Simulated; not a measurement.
Theory: DFT PBE, scalar-relativistic, plane waves, PAW. Settings: cutoff 420 eV, Γ-centred meshes spaced at most about 0.3 Å⁻¹, and about 0.25 Å⁻¹ or finer for metals (2π included), Gaussian smearing. Collinear spin in cells that started with moments and kept them past the coarse steps, no spin elsewhere.

All energies are static (0 K, no zero-point motion). All come from trial cells, and lower structures may exist.

Question: Which of these relaxed structures of NbVTe3 is the lowest in energy?
A.

```
Nb V Te
1.0
     6.18971    0.00000    0.00000
    -3.09485    5.36044    0.00000
     0.00000    0.00000    4.66975
Nb V Te
1 1 3
Cartesian
  0.0000 0.0000 2.3349
  0.0000 0.0000 0.0000
  3.0949 0.0000 2.3349
  -1.5474 2.6802 2.3349
  1.5474 2.6802 2.3349
```

B.

```
Nb V Te
1.0
     5.19376    0.00000    0.00000
     0.00000    5.19376    0.00000
     0.00000    0.00000    5.19376
Nb V Te
1 1 3
Direct
  0.00000 0.00000 0.00000
  0.50000 0.50000 0.50000
  0.50000 0.50000 0.00000
  0.50000 0.00000 0.50000
  0.00000 0.50000 0.50000
```

C.

```
Nb V Te
1.0
     5.41222    0.00000    0.00000
     0.00000    5.41222    0.00000
     0.00000    0.00000    5.41222
Nb V Te
1 1 3
Direct
  0.50000 0.50000 0.50000
  0.00000 0.00000 0.00000
  0.50000 0.50000 0.00000
  0.00000 0.50000 0.50000
  0.50000 0.00000 0.50000
```

Answer: C. It has the cubic perovskite type, space group Pm-3m (No. 221); the next, B, with the cubic perovskite type, space group Pm-3m (No. 221), lies 36 meV/atom higher. Largest moments: C 3.6 μB, B 2.9 μB, A 1.5 μB. Counting Te atoms around Nb and V (those within 1.25 times the shortest such distance or 1.15 times the sum of covalent radii, 1.27 where that leaves under three; the shortest distance is added where it exceeds 1.18 times the sum of covalent radii), the lowest has Nb 6, V 12 from 3.8 Å and the next has Nb 12 from 3.7 Å, V 6. Even the lowest lies +0.63 eV/atom against the elements.

Spin–orbit coupling, which can matter for Te, is left out. Another magnetic order may lie lower. Cells relaxed within their symmetry can be saddle points. Some candidate types were left out of the draw beforehand, so a known form may be missing.

Time and hardware: 3 of the runs behind this (PBE cell relaxation; inputs of 5 atoms) needed 1.7 to 2.6 min of wall time each, on one thread of Intel Xeon Platinum 8488C (Sapphire Rapids). Launch command: `dft run input.yaml --threads 1 --pin off --max-ram 2560MiB --backend cpu --events-out ev --progress --plain --runs-dir out`. The hosts were shared, and the program was a development build.
